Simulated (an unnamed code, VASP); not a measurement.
# SrTe in VASP and in the unnamed code

```xyz
2
Lattice="0.0000 3.7368 3.7368 3.7368 0.0000 3.7368 3.7368 3.7368 0.0000" Properties=species:S:1:pos:R:3 pbc="T T T"
Sr    0.0000    0.0000    0.0000
Te    1.8684    1.8684    1.8684
```

The cell comes from a database or a generator and needn't be the stable form of this composition.

Alike in both runs: task single point; functional PBE; k mesh 4 × 4 × 4; occupations gaussian, width 0.05 eV; no spin polarisation.

|  | VASP | unnamed code |
| --- | --- | --- |
| version | VASP 6.6.1 | unnamed code |
| potentials or method | VASP PAW PBE potentials, release 64 (Sr_sv, Te) | scalar-relativistic, plane waves, PAW |
| plane-wave cutoff (eV) | 520 | 420 |
| valence electrons in the cell | 16 | 26 |

VASP gave:

```
gap on the k mesh at the Fermi level (eV) : 2.75
least direct gap on the mesh (eV)         : 2.88
pressure (GPa)                            : 0.0
```

Question: Estimate the unnamed code's values.

Answer: gap on the k mesh at the Fermi level (eV): 2.74; least direct gap on the mesh (eV): 2.88; pressure (GPa): 0.0.

The functional is the same, so the differences come from potentials, cutoffs and numerics. The two sets of potentials don't hold the same shells in valence.

Caveats: spin-orbit coupling is left out, which moves the levels of the heavy elements. Expect the measured gap to be larger: semilocal functionals such as PBE lack the derivative discontinuity. A k mesh can miss the band edges.
